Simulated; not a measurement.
**Calculated O-17 NMR of the central transition for LiTaO3 under strain**

Cell: an entry of the Crystallography Open Database (COD), relaxed with PBE at fixed cell and then changed (z stretched by 3 %, ions relaxed).

```yaml
crystal:
  lattice:
    - [2.57665, 1.48763, 4.73134]
    - [-2.57665, 1.48763, 4.73134]
    - [0.00000, -2.97525, 4.73134]
  atoms:
    - { symbol: Li, position: [0.28871, 0.28871, 0.28871] }
    - { symbol: Li, position: [0.78871, 0.78871, 0.78871] }
    - { symbol: Ta, position: [0.00545, 0.00545, 0.00545] }
    - { symbol: Ta, position: [0.50545, 0.50545, 0.50545] }
    - { symbol: O, position: [0.12224, 0.36787, 0.73134] }
    - { symbol: O, position: [0.73134, 0.12224, 0.36787] }
    - { symbol: O, position: [0.36787, 0.73134, 0.12224] }
    - { symbol: O, position: [0.23134, 0.86787, 0.62224] }
    - { symbol: O, position: [0.86787, 0.62224, 0.23134] }
    - { symbol: O, position: [0.62224, 0.23134, 0.86787] }
```

Sites (sets of like atoms) are named by element and the number of their first atom in this list.

All values are calculated (DFT, PBE, plane waves and PAW, scalar-relativistic, 420 eV cutoff, Γ-centred 7×7×7 k-points, Fermi–Dirac smearing 0.02 eV), not measured.

O-17 has I = 5/2 and Q = -25.58 mb (Pyykkö 2018); at 7.05 T its Larmor frequency is ν₀ = 40.7 MHz. Only the quadrupole interaction is simulated: positions count from each site's isotropic chemical shift, and J coupling is left out, as are shift anisotropy and dipolar coupling, which fast spinning averages.

Problem. Give C_Q, η, the quadrupolar product P_Q = |C_Q|(1 + η²/3)^½, the second-order isotropic shift and the breadth of the pattern (fast magic-angle spinning) for each O site.

Solution. 

```json
{"site": "O", "first shell": "2 Ta at 1.92–2.11 Å, 2 Li at 2.06–2.31 Å; also 1 Li at 3.28 Å", "C_Q (MHz)": "-1.42", "η": "0.69", "P_Q (MHz)": "1.53", "δ_QIS (ppm)": "-8.45", "breadth (kHz)": "0.791"}
```

δ_QIS = −(ν_Q²/30ν₀²)[I(I+1) − 3/4](1 + η²/3) × 10⁶ ppm with ν_Q = 3|C_Q|/[2I(2I−1)]; it falls as 1/B₀² in ppm, and the breadth as 1/B₀ in kHz.

Without spin–orbit coupling the gradients at and beside Ta can be off by some per cent, at some sites by more.

The run behind this (10 atoms in its input) took 14 s of wall time on 4 threads of Intel Xeon 6975P-C (Granite Rapids), with a peak memory of 0.61 GiB. Command: `dft run input.yaml --threads 4 --pin off --max-ram 8192MiB --backend cpu --events-out ev --progress --plain --runs-dir out`. The host was shared, and the program was a development build.
